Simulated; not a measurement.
## Charge transition levels of Fe started on a Zr site in cubic perovskite BaZrO3

Supercell of 40 atoms (a = 8.362 Å, b = 8.362 Å, c = 8.362 Å, α = 90.00°, β = 90.00°, γ = 90.00°), the single k point (¼, ¼, ¼) without its symmetry partners, the program with PAW and plane waves, without spin–orbit coupling. Each charge state was relaxed with PBEsol; where several starts ran, each row takes the lowest. The valence top and gap of the host come from its small cell on a dense mesh, with the band extrema sought between the mesh points, lined up by the mean potential. Energies hold the monopole and alignment terms (assumed dielectric constant 40) and put the Fermi level at the host's valence top.

PBEsol (host gap 3.17 eV):

```
charge  energy less that of q = +1 (eV)  moment (μB)  nearest atoms to the placed atom or the middle of the vacant sites (Å)
    +1                            0.000          3.0                          O 1.78, O 1.78, O 1.79, O 2.07, O 2.07, O 2.07
     0                            0.862          4.0                          O 1.78, O 2.01, O 2.01, O 2.02, O 2.11, O 2.11
    −1                            1.634          5.0                          O 2.08, O 2.08, O 2.08, O 2.08, O 2.08, O 2.08
    −2                            4.103          4.0                          O 2.11, O 2.11, O 2.12, O 2.12, O 2.12, O 2.13
```

Where do the PBEsol transition levels lie? A level (q/q′) is [E(q′) − E(q)]/(q − q′).

Among the charges computed, from the valence top: (+1/−1) at 0.82 eV; (−1/−2) at 2.47 eV. The state 0 is never the lowest among those computed.

Each state relaxed from few starts and may have missed a lower structure; the structure can change with the charge, also beyond the atoms listed.

The ideal cubic host may itself distort around the defect, which enters these energies.

Iron on the Zr site acts as an acceptor with a wide range of stability for the −1 state, between a level low in the gap and one high in it. The moment of 5.0 μB and the even Fe–O distances fit high-spin Fe³⁺, whose half-filled d shell gains the most exchange energy. The next electron must pair with one already there, which largely explains why the −1/−2 level lies so much higher; the drop to 4.0 μB and the slightly longer bonds suggest Fe²⁺.

The neutral state is unstable towards disproportionation into +1 and −1, but only by a small margin, so this ordering is tentative. A likely driving force is relaxation: the oxidised ion is small for the Zr site and forms several short bonds at 1.78–1.79 Å in the +1 state. The moments alone do not separate Fe⁴⁺ and Fe⁵⁺ from Fe³⁺ with antiparallel holes on oxygen. Nor do these relative energies show whether iron prefers the Zr site to the Ba site.

Run times: 11 timed runs behind this took 1.1 to 18 s of wall time each (median 6.5 s), on 2 to 8 threads of Arm Neoverse V2 (where recorded), plus one NVIDIA GB200 or GB300 GPU for 6 of the runs. Of these: PBEsol single point (7 runs), 1.1 to 9.9 s each on 2 to 8 threads, plus one NVIDIA GB300 GPU for 2 of the runs; PBEsol relaxation (3 runs, 40 atoms), 11 to 18 s each on one NVIDIA GB200 GPU, with 8 threads. Launch command of the longest: `dft run in.yaml --threads 8 --pin off --max-ram 118750MiB --runs-dir r --events-out ev --progress --plain --backend cuda --devices 0, --max-vram 170GiB`. Each time covers all that its run computed. Some machines were shared, so the times are rough. The program was a development build.
